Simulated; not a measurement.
# BaMn2Sb2 (I4/mmm): equation of state

One table from this session's results is given with a row withheld; the runs are named, their logs left out.

Method: DFT PBE, scalar-relativistic, plane waves, PAW.

Spin polarisation is switched off on purpose; where the compound carries moments, volume, stiffness and gap are then not the real material's.

### The system as given

It takes space group I4/mmm (No. 139, tetragonal). The conventional cell has a = 4.024 Å, b = 4.024 Å, c = 14.714 Å, α = 90.00°, β = 90.00°, γ = 90.00°. Ba (site symmetry 4/mmm) is surrounded by 8 Sb at 3.54 Å and 4 Ba at 4.02 Å. Mn (site symmetry -4m2) is surrounded by 4 Sb at 2.56 Å and 4 Mn at 2.85 Å. Sb (site symmetry 4mm) has 4 Mn at 2.56 Å as nearest neighbours.

As a file:

```
CELL_PARAMETERS angstrom
-2.01207 2.01207 7.35681
2.01207 -2.01207 7.35681
2.01207 2.01207 -7.35681
ATOMIC_POSITIONS crystal
Ba 0.00000 0.00000 0.00000
Mn 0.75000 0.25000 0.50000
Mn 0.25000 0.75000 0.50000
Sb 0.35704 0.35704 0.00000
Sb 0.64296 0.64296 0.00000
```

An earlier run at PBE left this cell at 23.827 Å³/atom and 0.01 GPa (14×14×14 mesh).

Volume factors to run: 0.980, 1.020, 0.960, 1.040.

Set-up of the first run:

Contents of input.yaml:

```yaml
crystal:
  lattice:
    - [-1.9985635708, 1.9985635708, 7.307437153]
    - [1.9985635708, -1.9985635708, 7.307437153]
    - [1.9985635708, 1.9985635708, -7.307437153]
  atoms:
    - { symbol: Ba, position: [0.0, 0.0, 0.0] }
    - { symbol: Mn, position: [0.75, 0.25, 0.5] }
    - { symbol: Mn, position: [0.25, 0.75, 0.5] }
    - { symbol: Sb, position: [0.3570381719, 0.3570381719, 0.0] }
    - { symbol: Sb, position: [0.6429618281, 0.6429618281, 0.0] }
basis:
  ecutwfc: 420
  ecutrho_ratio: 4
kpoints:
  mp_grid: { grid: [14, 14, 14] }
hamiltonian:
  xc: pbe
scf:
  occupations: { method: gaussian, width: 0.05 }
output:
  forces: true
  stress: true
  eigenvalues: true
relax:
  f_tol: 0.01
  max_steps: 40
  cell: { stress_tol: 0.1, fix: [volume] }
```

Started as:

```console
$ dft run input.yaml --threads 1 --pin off --max-ram 2560MiB --backend cpu --events-out ev --progress --plain --runs-dir out
```

Steps of the session up to this table: At 0.980 of the relaxed volume; Volume × 1.020; Scaling the volume by 0.960; At 1.040 of the relaxed volume.

One of the session's tables, all rows but one given; the rest of the session is left out.

It belongs to the step «The fit». 

| volume (Å³/atom) | energy (meV/atom) | pressure (GPa) |
| --- | --- | --- |
| 22.874 | 7.77 | 2.73 |
| 23.350 | ? | ? |
| 23.827 | 0.00 | 0.01 |
| 24.303 | 1.72 | -1.14 |
| 24.780 | 6.67 | -2.13 |

Estimate the missing values for volume (Å³/atom) = 23.350.

Worked estimate for «energy (meV/atom)». A straight line through the neighbours (22.874, 7.77) and (23.827, 0.00) gives 7.77 + (0.00 − 7.77) × (23.350 − 22.874) / (23.827 − 22.874) = 3.89; a parabola fitted to 3 rows on both sides gives 2.02.

**Answer.** energy (meV/atom): 1.90; pressure (GPa): 1.31. In «energy (meV/atom)» the line misses by +1.99 and the parabola by +0.12.

To keep in mind: Warnings in the runs' records: k point list ram cut.

Timing: 5 of the runs behind this (inputs of 5 atoms) needed 3.9 to 6.3 min of wall time each (median 5.3 min), on one thread of Intel Xeon Platinum 8488C (Sapphire Rapids). The hosts were shared, so the times are rough. The program was a development build.
